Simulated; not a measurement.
SrTiO₃ under strain — ⁸⁷Sr NMR of the central transition

Cell: a structure deposited in the COD, relaxed with PBE at fixed cell and then changed (z compressed by 3 %, ions relaxed).

```xyz
10
Lattice="-2.7555 2.7555 3.7811 2.7555 -2.7555 3.7811 2.7555 2.7555 -3.7811" Properties=species:S:1:pos:R:3 pbc="T T T"
Sr    0.0000    2.7555    1.8905
Sr    2.7555    0.0000    1.8905
Ti    0.0000    0.0000    0.0000
Ti    0.0000    0.0000    3.7811
O     0.0000    0.0000    1.8905
O     0.0000    0.0000    5.6716
O     1.2828    4.0383    0.0000
O     1.4727    1.2828    0.0000
O     1.4727   -1.2828    3.7811
O     1.2828    1.4727    3.7811
```

Atom numbers follow the list; atoms alike are taken as one site, whose name carries the number of the first.

Method: Kohn–Sham DFT, PBE, plane waves and PAW, scalar-relativistic, 420 eV cutoff, Γ-centred 8×8×8 k-points, Fermi–Dirac smearing 0.02 eV.

⁸⁷Sr has I = 9/2 and Q = 305.0 mb (Pyykkö 2018); at 35.2 T its Larmor frequency is ν₀ = 65.2 MHz. Only the quadrupole interaction is simulated: positions count from each site's isotropic chemical shift, and J coupling is left out, as are shift anisotropy and dipolar coupling, which fast spinning averages.

Simulated pattern of one Sr site (fast magic-angle spinning, Gaussian broadening 0.1 kHz):

offset (kHz), height and a bar:
```
   -5.252          0 
   -5.129          0 
   -5.006          3 #
   -4.882          4 #
   -4.759          4 #
   -4.636          4 #
   -4.512          4 #
   -4.389          5 #
   -4.265          5 #
   -4.142          5 #
   -4.019          5 #
   -3.895          5 ##
   -3.772          5 ##
   -3.649          5 ##
   -3.525          5 ##
   -3.402          6 ##
   -3.278          8 ##
   -3.155         69 #####################
   -3.032         68 ####################
   -2.908         47 ##############
   -2.785         40 ############
   -2.662         36 ###########
   -2.538         34 ##########
   -2.415         32 ##########
   -2.291         32 ##########
   -2.168         31 #########
   -2.045         31 #########
   -1.921         31 #########
   -1.798         32 ##########
   -1.675         33 ##########
   -1.551         34 ##########
   -1.428         36 ###########
   -1.304         38 ###########
   -1.181         42 #############
   -1.058         48 ###############
   -0.934         60 ##################
   -0.811        100 ##############################
   -0.688         66 ####################
   -0.564          1 
   -0.441          0
```

Problem. Which |C_Q| and η does the pattern imply?

Solution. The pattern spans 4.32 kHz before broadening and its centre of gravity is at -2.01 kHz, which fixes P_Q; the places of the horns and steps fix η. That gives P_Q = 9.72 MHz, |C_Q| = 9.72 MHz and η = 0.00. The sign of C_Q can't be read from the pattern.

An axis of threefold or higher order runs through Sr, so V_zz lies along it and η is zero.

Without spin–orbit coupling (the program notes it for Sr) the gradients can shift by some per cent, and by up to a factor of two, as the program warns. At this changed cell the PBE pressure is 12 GPa.

Timing: the run behind this (10 atoms in its input) took 5.7 s of wall time on 4 threads of AMD EPYC 9R45 (Zen 5), with a peak memory of 0.73 GiB. Command: `dft run input.yaml --threads 4 --pin off --max-ram 8192MiB --backend cpu --events-out ev --progress --plain --runs-dir out`. The host was shared with other jobs. The program was a development build.
